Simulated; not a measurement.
NaYSe$_{2}$: reading a single point

```xyz
4
Lattice="4.0908 0.0000 0.0000 -2.0454 3.5427 0.0000 -2.0454 1.1809 6.8404" Properties=species:S:1:pos:R:3 pbc="T T T"
Y     0.0000    2.3618    3.4202
Na    0.0000    0.0000    0.0000
Se   -2.0454    3.5427    4.9784
Se    2.0454    1.1809    1.8619
```

Method: r2SCAN, no spin polarisation; PAW, plane waves to 500 eV, 7×7×7 Γ-centred mesh, fermi-dirac occupations (width 0.1 eV), atoms fixed.

Question: Which atom feels the largest force, and which way?

Answer: The largest is on Se4 (and as large on other atoms): 0.40 eV/Å, components (0.00, 0.00, -0.40). It makes 123° with the line to a nearest neighbour, Y1 at 2.83 Å.

Question: Is the cell too large or too small?

Answer: The pressure is 2.4 GPa (compression positive), so with the atoms held at these fractions the cell would first expand.

Question: What is the band gap?

Answer: The gap is 2.29 eV, indirect (the least direct gap found is 3.28 eV).

Question: Describe some of the short contacts.

Answer: Y–Se at 2.83 Å: least valence density 0.28 e/Å³ and ELF 0.25 there. Na–Se at 3.01 Å: least valence density 0.07 e/Å³ and ELF 0.03 there, a closed-shell (ionic or weak) contact. These are pseudo-fields; inside the PAW spheres they differ from the all-electron ones.

Origin: a known structure type with other elements, at an estimated volume, so it need not be a known compound.

Cost: the run behind this (4 atoms in its input) took 45 s of wall time on one thread (processor not recorded). The program was a development build.
